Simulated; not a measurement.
Level of theory: DFT PBE, scalar-relativistic, plane waves, PAW. All cells share a 420 eV cutoff and Γ-centred k meshes spaced at most about 0.3 Å⁻¹ (about 0.25 or finer for metals, 2π included). No spin polarisation.

The zero of energy is the elements' standard structures at the same level; no fitted shifts are applied. The references include black phosphorus.

These are static total energies at zero pressure. The comparison covers the computed candidates alone. The reference form of P is held partly by dispersion forces, which this level lacks. The 4f shell of Yb is treated without a Hubbard U.

A search for Na₂Yb₃P gave 6 distinct relaxed structures. Coordination counts Na or Yb atoms around P (for each partner element, those within 1.25 times its shortest distance or 1.15 times the sum of covalent radii, where it is the nearest in units of that sum or under 1.3; a plus sign parts groups by distance over the sum of covalent radii). Cells relaxed within their symmetry can be saddle points.

Question: What is the best candidate for Na₂Yb₃P?

Answer: The one with space group P4/mmm (No. 123), reached from: Li3Tl2Cd type (P4/mmm). It has a = 3.601 Å, c = 14.464 Å, 31.3 Å³/atom, no gap on the mesh. Around Na lie 4 Na at 3.60 Å, 8 Yb at 3.80–3.86 Å and 1 P at 4.41 Å; Yb on a site of symmetry 4mm has 4 P at 2.96 Å, 1 Yb at 3.00 Å, 4 Yb at 3.60 Å and 4 Na at 3.86 Å; Yb on a site of symmetry 4/mmm is surrounded by 4 Yb at 3.60 Å and 8 Na at 3.80 Å; P is surrounded by 8 Yb at 2.96 Å, 4 P at 3.60 Å and 2 Na at 4.41 Å. Its energy over the elements is −0.28 eV/atom. Whether it is stable depends on the other phases of the system, which aren't compared here. An observed structure of this formula, if there is one, may be missing.

```
Na Yb P
1.0
     3.60062    0.00000    0.00000
     0.00000    3.60062    0.00000
     0.00000    0.00000   14.46404
Na Yb P
2 3 1
Direct
  0.50000 0.50000 0.30462
  0.50000 0.50000 0.69538
  0.00000 0.00000 0.89623
  0.00000 0.00000 0.10377
  0.00000 0.00000 0.50000
  0.50000 0.50000 0.00000
```

Question: How much higher is the P6/mmm structure with 28.7 Å³/atom and coordination P 8 (reached from: random cell)?

Answer: 0.35 eV/atom. It has no gap on its mesh.

Question: How much higher is the P4mm structure with 39.4 Å³/atom and coordination P 2+4 (reached from: random cell)?

Answer: 0.52 eV/atom. It has no gap on its mesh.
